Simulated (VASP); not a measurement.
# MnO: relaxed cell and band gap, by functional

MnO, Fm-3m (no. 225), 2 atoms in the cell.

| Functional | Volume (Å³/atom) | Change from the starting volume (fraction) | Gap, path and mesh (eV) | Moment (μB/cell) | Time (s) |
|---|---|---|---|---|---|
| OPTX + LYP (libxc) | 11.45 | 0.041 | 0.00 | 4.97 | 169 |
| PBEint (libxc) | 10.50 | -0.046 | 0.00 | 4.61 | 260 |
| RGE2 (libxc) | 10.67 | -0.030 | 0.00 | 4.71 | 239 |
| B86 with PBE correlation (libxc) | 11.31 | 0.028 | 0.00 | 4.87 | 261 |
| N12 (libxc) | 9.56 | -0.131 | 0.00 | 4.06 | 508 |
| LDA, PW92 (libxc) | 9.27 | -0.157 | 0.00 | 3.92 | 138 |
| KT2 (libxc) | 10.35 | -0.059 | 0.00 | 4.87 | 195 |
| PBE (libxc) | 11.06 | 0.005 | 0.00 | 4.83 | 178 |

Limits: Only one ferromagnetic start was run, so another order may lie lower, and runs that end with different moments don't compare functionals or settings alone; semilocal functionals, and a ferromagnetic order set by the start, often leave transition-metal compounds without the gap that they have.

## Input of the first row

INCAR.step1:
```
SYSTEM = MnO
PREC = Accurate
ENCUT = 600
EDIFF = 1E-7
ISMEAR = 0
SIGMA = 0.02
LREAL = .FALSE.
LASPH = .TRUE.
GGA_COMPAT = .FALSE.
ALGO = Normal
NELM = 150
ISIF = 3
LWAVE = .FALSE.
LCHARG = .FALSE.
ISPIN = 2
MAGMOM = 4 0
LORBIT = 11
LMAXMIX = 4
GGA = LIBXC
LIBXC1 = GGA_X_OPTX
LIBXC2 = GGA_C_LYP
IBRION = 2
EDIFFG = -0.005
NSW = 60
KPAR = 2
```

INCAR.step2, as INCAR.step1 but for:
```
- NSW = 60
+ NSW = 40
```

INCAR.step3, as INCAR.step2 but for:
```
- ISIF = 3
- IBRION = 2
- EDIFFG = -0.005
- NSW = 40
+ ISIF = 2
+ NBANDS = 20
```

KPOINTS:
```
k-points
0
Gamma
  8 8 8
```

KPOINTS_OPT:
```
path GXWKGLUWLK,UX
8
line-mode
reciprocal
 0.0000000000  0.0000000000  0.0000000000  G
 0.5000000000  0.0000000000  0.5000000000  X

 0.5000000000  0.0000000000  0.5000000000  X
 0.5000000000  0.2500000000  0.7500000000  W

 0.5000000000  0.2500000000  0.7500000000  W
 0.3750000000  0.3750000000  0.7500000000  K

 0.3750000000  0.3750000000  0.7500000000  K
 0.0000000000  0.0000000000  0.0000000000  G

 0.0000000000  0.0000000000  0.0000000000  G
 0.5000000000  0.5000000000  0.5000000000  L

 0.5000000000  0.5000000000  0.5000000000  L
 0.6250000000  0.2500000000  0.6250000000  U

 0.6250000000  0.2500000000  0.6250000000  U
 0.5000000000  0.2500000000  0.7500000000  W

 0.5000000000  0.2500000000  0.7500000000  W
 0.5000000000  0.5000000000  0.5000000000  L

 0.5000000000  0.5000000000  0.5000000000  L
 0.3750000000  0.3750000000  0.7500000000  K

 0.6250000000  0.2500000000  0.6250000000  U
 0.5000000000  0.0000000000  0.5000000000  X
```

POSCAR.step1:
```
MnO
1.0
    0.0000000000      2.2239077028      2.2239077028
    2.2239077028      0.0000000000      2.2239077028
    2.2239077028      2.2239077028      0.0000000000
Mn O
1 1
Direct
    0.0000000000      0.0000000000      0.0000000000
    0.5000000000      0.5000000000      0.5000000000
```

Commands (each step's output is kept before the next begins):
```
cat potpaw_PBE.64/Mn_pv/POTCAR potpaw_PBE.64/O/POTCAR > POTCAR
cp INCAR.step1 INCAR
cp POSCAR.step1 POSCAR
mpirun -np 2 vasp_std > vasp.out
cp CONTCAR POSCAR
rm WAVECAR CHG
cp INCAR.step2 INCAR
mpirun -np 2 vasp_std > vasp.out
cp CONTCAR POSCAR
rm WAVECAR CHG
cp INCAR.step3 INCAR
mpirun -np 2 vasp_std > vasp.out
```

Changes of the last row against the first:
```
(all steps)
- LIBXC1 = GGA_X_OPTX
- LIBXC2 = GGA_C_LYP
+ LIBXC1 = GGA_X_PBE
+ LIBXC2 = GGA_C_PBE
```

VASP 6.6.1 took 169 s on 2 cores (AMD EPYC 7R43 (Zen 3)), a shared host.
